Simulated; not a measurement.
## Property card for SiSn$_{5}$

All numbers below come from DFT PBE, scalar-relativistic, plane waves, PAW.

Plane waves to 420 eV, a k mesh through Γ of 8×8×8 on the computed 6-atom cell and Gaussian smearing (0.10 eV); no spin polarisation.

The structure is relaxed at this level of theory with its symmetry kept, and needn't be the ground state of this composition.

```cif
data_structure
_symmetry_space_group_name_H-M 'P 1'
_symmetry_Int_Tables_number 1
_cell_length_a 7.3956
_cell_length_b 7.3956
_cell_length_c 4.7009
_cell_angle_alpha 90.000
_cell_angle_beta 90.000
_cell_angle_gamma 142.555
_cell_volume 156.32
loop_
_atom_site_label
_atom_site_type_symbol
_atom_site_fract_x
_atom_site_fract_y
_atom_site_fract_z
_atom_site_occupancy
Si1 Si 0.50000 0.50000 0.50000 1
Sn1 Sn 0.00000 0.00000 0.00000 1
Sn2 Sn 0.65899 0.34101 0.00000 1
Sn3 Sn 0.84140 0.15860 0.50000 1
Sn4 Sn 0.15860 0.84140 0.50000 1
Sn5 Sn 0.34101 0.65899 0.00000 1
```

- Space group: Cmmm (No. 65)
- Volume per atom: 175.8 bohr³
- Formation energy from the elements' standard states (uncorrected): +0.224 eV/atom
- Kohn–Sham band gap: none (metal)
- Density of states at the Fermi level: 3.7 states/eV per cell
- Orbital (Löwdin) character within 0.5 eV of the Fermi level: Sn 5p 65 %, Si 3p 16 %, Sn 5s 13 %
- Bader charge by site (e): Si (1 in the cell) -0.30, Sn (1 in the cell) 0.07, Sn (2 in the cell) 0.06, Sn (2 in the cell) 0.06

Another cell of SiSn5 relaxed alike, in P6/mmm, lies 18 meV/atom lower, so this cell isn't the stable form at this level.

The cell was found from a structure generator's guess, not taken from experiment. Löwdin shares on free-atom orbitals overweight diffuse shells.

Wall-clock times with 6 atoms in the input, where recorded: PBE cell relaxation (2 runs), 40 s to 2 min each; PBE single point, 1.7 min. They ran on one thread of Intel Xeon 6975P-C (Granite Rapids). Launch command: `dft run input.yaml --threads 1 --pin off --max-ram 2560MiB --backend cpu --events-out ev --progress --plain --runs-dir out`. This isn't a like-for-like benchmark. The hosts were shared, so the times are rough. The program was a development build.
